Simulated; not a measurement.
Level of theory: DFT PBE, scalar-relativistic, plane waves, PAW. The final run on the 8-atom cell used 420 eV, a Γ-centred 8×8×8 mesh, 0.10 eV smearing and no spin polarisation.

Formation energies are uncorrected and count from the elements' standard states at the same level.

Question: Find a candidate tetragonal metal that holds Cd and 2 more elements, with a formation energy near −0.77 eV/atom and about 20 Å³ per atom, in a cell of 8 atoms. Its symmetry should be I-42m (No. 121).

Answer: Cd4TeO3, space group I-42m (No. 121). Cd has 3 O at 2.23–2.28 Å and 1 Te at 2.78 Å; around Te lie 4 Cd at 2.78 Å; around O on a site of symmetry -42m lie 4 Cd at 2.23 Å; around O on a site of symmetry -4 lie 4 Cd at 2.28 Å.

```cif
data_structure
_symmetry_space_group_name_H-M 'P 1'
_symmetry_Int_Tables_number 1
_cell_length_a 6.4629
_cell_length_b 6.4629
_cell_length_c 6.4629
_cell_angle_alpha 128.243
_cell_angle_beta 128.243
_cell_angle_gamma 76.231
_cell_volume 161.84
loop_
_atom_site_label
_atom_site_type_symbol
_atom_site_fract_x
_atom_site_fract_y
_atom_site_fract_z
_atom_site_occupancy
Cd1 Cd 0.55934 0.14557 0.00000 1
Cd2 Cd 0.14557 0.55934 0.00000 1
Cd3 Cd 0.44066 0.44066 0.58623 1
Cd4 Cd 0.85443 0.85443 0.41377 1
Te1 Te 0.00000 0.00000 0.00000 1
O1 O 0.50000 0.50000 0.00000 1
O2 O 0.75000 0.25000 0.50000 1
O3 O 0.25000 0.75000 0.50000 1
```

| Item | Value |
| --- | --- |
| Volume per atom | 20.23 Å³ |
| Density | 6.42 g/cm³ |
| Energy over the elements | −0.77 eV/atom |
| Gap on the 8×8×8 mesh of the 8-atom cell | 0.05 eV by band count, less than the smearing, so the run treats it as a metal |

The structure comes from a generated guess, relaxed at this level; another structure or a mixture of phases may lie lower. The answer needn't be unique; the calculation gave this one.

Spin–orbit coupling, which can matter for Te, is left out. The reference form of Te is held partly by dispersion forces, which this level lacks. A later test with randomly moved atoms came back to the same energy, though modes that don't fit the test's cell weren't probed. Small gaps are read on the mesh alone, and bands can cross between its points.

Of two of the runs behind this (PBE cell relaxation; inputs of 8 atoms), the shorter needed 30 s of wall time and the longer 4 min, on one thread of Intel Xeon 6975P-C (Granite Rapids). Launch command: `dft run input.yaml --threads 1 --pin off --max-ram 2560MiB --backend cpu --events-out ev --progress --plain --runs-dir out`. The hosts were shared, so the times are rough. The program was a development build.
